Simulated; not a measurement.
The system is TaTe.

```
CELL_PARAMETERS angstrom
3.61695 0.00000 0.00000
0.00000 3.61695 0.00000
0.00000 0.00000 3.61695
ATOMIC_POSITIONS crystal
Ta 0.00000 0.00000 0.00000
Te 0.50000 0.50000 0.50000
```

The cell was built by a generator and needn't be a form met in nature.

```yaml
Program: an electronic-structure code
Task: relaxation of cell and atoms
Functional: HSE03
Potentials_or_basis: built-in PAW
Cutoff: "420 eV (not typed: the program's choice for these potentials)"
k_mesh: 4 × 4 × 4
Occupations: fermi-dirac, width 0.05 eV
Spin: no spin polarisation
```

At the start: volume 23.66 Å³/atom.

Problem. Where does the relaxation end?

Solution. It ends after 6 steps and the volume is 19.48 Å³/atom (-17.7 %); space group Pm-3m (No. 221, to 0.05 Å).

The path:
```csv
step,energy change (eV),largest force (eV/Å),volume (Å³)
1,0.0000,0.0000,47.32
2,-0.5803,0.0000,40.73
3,-0.6109,0.0000,38.27
4,-0.6167,0.0000,39.01
5,-0.6168,0.0000,38.96
6,-0.6151,0.0000,38.96
```

Final structure:
```
Ta Te
1.0
     3.39004    0.00000    0.00000
     0.00000    3.39004    0.00000
     0.00000    0.00000    3.39004
Ta Te
1 1
Direct
  0.00000 0.00000 0.00000
  0.50000 0.50000 0.50000
```

Caveat: the k mesh is coarse (spacing up to 0.43 Å⁻¹), so the values aren't converged, least of all with exact exchange; the volume moved by over 15 %; the plane-wave basis is chosen anew once the cell has moved, so the energies of steps on either side of that aren't comparable; the PAW data sets come from PBE, with cores solved anew for the run's functional, which leaves a small shift of forces and pressure.

Run time: the HSE03 cell relaxation behind this (2 atoms in its input) took 27 s on one NVIDIA H100 GPU, with 2 threads of AMD EPYC 7R13 (Zen 3). The host was shared with other jobs. The program was a development build.
